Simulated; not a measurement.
Method: DFT PBE, scalar-relativistic, plane waves, PAW. All cells share a 420 eV cutoff and Γ-centred k meshes spaced at most about 0.3 Å⁻¹ (about 0.25 or finer for metals, 2π included). No spin polarisation.

Each guess is relaxed in cell and atoms at zero pressure, on a coarse mesh first where it starts far from rest and then on a converged one. The steps can't lower the symmetry of the start, but it can rise. Energies are static (0 K, no zero-point motion).

Two unrelaxed guesses for Ga₂BSb₃:

Guess 1.

```yaml
crystal:
  lattice:
    - [5.83068, 0.00000, 0.00000]
    - [-2.91534, 5.04951, 0.00000]
    - [0.00000, 0.00000, 4.80487]
  atoms:
    - { symbol: Ga, position: [0.33333, 0.66667, 0.85176] }
    - { symbol: Ga, position: [0.66667, 0.33333, 0.14824] }
    - { symbol: B, position: [0.00000, 0.00000, 0.50000] }
    - { symbol: Sb, position: [0.50000, 0.00000, 0.50000] }
    - { symbol: Sb, position: [0.00000, 0.50000, 0.50000] }
    - { symbol: Sb, position: [0.50000, 0.50000, 0.50000] }
```

Guess 2.

```yaml
crystal:
  lattice:
    - [4.80164, 0.00000, 0.00000]
    - [-2.40082, 4.15834, 0.00000]
    - [0.00000, 0.00000, 6.01287]
  atoms:
    - { symbol: Ga, position: [0.33333, 0.66667, 0.21914] }
    - { symbol: Ga, position: [0.66667, 0.33333, 0.78086] }
    - { symbol: B, position: [0.00000, 0.00000, 0.50000] }
    - { symbol: Sb, position: [0.33333, 0.66667, 0.72378] }
    - { symbol: Sb, position: [0.66667, 0.33333, 0.27622] }
    - { symbol: Sb, position: [0.00000, 0.00000, 0.00000] }
```

**Question.** Which guess leads to the lower structure, and by how much?

**Answer.** Guess 2 ends lower, by 0.33 eV/atom. Guess 1: P-3m1 at 23.6 Å³/atom → P6/mmm at 28.3 Å³/atom; Guess 2: P-3m1 at 20.0 Å³/atom → P6/mmm at 21.5 Å³/atom. Counting Sb atoms around B and Ga (those within 1.25 times the shortest such distance or 1.15 times the sum of covalent radii; a plus sign parts nearer from farther groups; the shortest distance is added where it is long for a bond), the end of guess 1 has Ga 6 from 3.1 Å, B 6 from 3.1 Å and the end of guess 2 has Ga 2+3, B 2+6 from 2.8 Å. The end of guess 2 holds Sb–Sb nets (shortest 3.00 Å); in the end of guess 1 the shortest Sb–Sb distance is 3.07 Å, near bonding range too. End of guess 1. Conventional cell: a = 6.140 Å, c = 5.197 Å. Ga is surrounded by 6 Sb at 3.15 Å and 3 Ga at 3.54 Å; around B lie 6 Sb at 3.07 Å; Sb has 2 B at 3.07 Å, 4 Sb at 3.07 Å and 4 Ga at 3.15 Å. End of guess 2. Conventional cell: a = 5.202 Å, c = 5.510 Å. Ga has 2 Sb at 2.76 Å, 3 Ga at 3.00 Å and 3 Sb at 3.00 Å; around B lie 2 Sb at 2.76 Å and 6 Sb at 3.00 Å; Sb on a site of symmetry -6m2 has 2 Ga at 2.76 Å, 3 Sb at 3.00 Å and 3 B at 3.00 Å; 1 more site not described.

Ends held by symmetry can be saddle points. Neither end is the lowest form computed: that has Ga and B ordered on zinc blende sites, space group I-4m2 (No. 119) and lies 0.41 eV/atom below the better end. Even the lowest of the cells shown lies +0.56 eV/atom against the elements. These runs have no spin–orbit coupling, which can matter for Sb. Some types were kept out of the candidates beforehand, so the set may lack a known form.
